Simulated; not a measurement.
# SiSe2, one cell by several methods

```yaml
crystal:
  lattice:
    - [0.00000, 3.18458, 3.18458]
    - [3.18458, 0.00000, 3.18458]
    - [3.18458, 3.18458, 0.00000]
  atoms:
    - { symbol: Si, position: [0.00000, 0.00000, 0.00000] }
    - { symbol: Se, position: [0.25000, 0.25000, 0.25000] }
    - { symbol: Se, position: [0.75000, 0.75000, 0.75000] }
```

Atom numbers follow the list: Si1, Se2, Se3.

The conventional cell has a = 6.369 Å, b = 6.369 Å, c = 6.369 Å, α = 90.00°, β = 90.00°, γ = 90.00°. Si (atom 1) is surrounded by 8 Se at 2.76 Å. Se (atom 2) is surrounded by 4 Si at 2.76 Å.

The cell was built from the fluorite type and relaxed in the same program, and has space group Fm-3m; it needn't be a known or the stable phase.

Levels of theory: DFT, PBE, PAW with the program's default frozen-core files, scalar-relativistic; DFT, PBE, all-electron PAW with datasets made for the crystal, scalar-relativistic; DFT, PBE, all-electron LAPW, scalar-relativistic.

For PAW: a Γ-centred 11×11×11 k mesh, Fermi–Dirac smearing of 0.03 eV, cutoff 420 eV, no spin polarisation. The crystal-made all-electron datasets (AE datasets) take a cutoff of 180 eV at this cell. LAPW targets a basis error of 1 meV/atom. The runs share mesh, smearing and spin set-up. Plane-wave (PAW) pressures include the program's estimate of the Pulay term.

Stress and pressure are positive in compression.

Levels count from the Fermi level.

| quantity | PAW | AE datasets | LAPW |
| --- | --- | --- | --- |
| pressure (GPa) | 0.02 | 0.02 | 0.02 |
| highest filled level at Γ (eV) | -1.887 | -1.887 | -1.887 |
| lowest empty level at Γ (eV) | 1.785 | 1.784 | 1.784 |
| highest filled level at W (eV) | -0.485 | -0.484 | -0.484 |
| lowest empty level at W (eV) | 0.627 | 0.626 | 0.626 |
| highest filled level at X (eV) | -1.872 | -1.872 | -1.872 |
| lowest empty level at X (eV) | 0.364 | 0.364 | 0.364 |

PAW's pressure differs from the LAPW value by about 0.01 GPa or less. Datasets made for the crystal and LAPW share parts of one code, so their agreement isn't an independent check.

Timing: 3 timed runs behind this (inputs of 3 atoms) needed 4.7 to 10 s of wall time each, on one thread (processor not recorded). The program was a development build.
